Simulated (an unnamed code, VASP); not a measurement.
# Two plane-wave programs on Sc3AlN

```
Al N Sc
1.0
     4.30942    0.00000    0.00000
     0.00000    4.30942    0.00000
     0.00000    0.00000    4.30942
Al N Sc
1 1 3
Direct
  0.00000 0.00000 0.00000
  0.50000 0.50000 0.50000
  0.50000 0.50000 0.00000
  0.00000 0.50000 0.50000
  0.50000 0.00000 0.50000
```

The cell was built by a generator and needn't be a form met in nature.

Alike in both runs: task single point; functional HSE06; k mesh 3 × 3 × 3; no spin polarisation.

```csv
,VASP,unnamed code
version,VASP 6.6.1,unnamed code
potentials or method,"VASP PAW PBE potentials, release 64 (Al, N, Sc_sv)",PAW plane waves
plane-wave cutoff (eV),520,420
occupations,"fermi-dirac, width 0.1 eV",fermi-dirac
valence electrons in the cell,41,41
```

|  | VASP | unnamed code | unnamed code less VASP |
| --- | --- | --- | --- |
| pressure (GPa) | 8.3 | 7.7 | -0.55 |

The unnamed code warned: «filled_band_counts_differ_across_k_points».

Caveats: the k mesh is coarse (spacing up to 0.49 Å⁻¹), so the values aren't converged, least of all with exact exchange; the PAW data sets were made with another functional, which shifts forces and pressure a little (VASP).
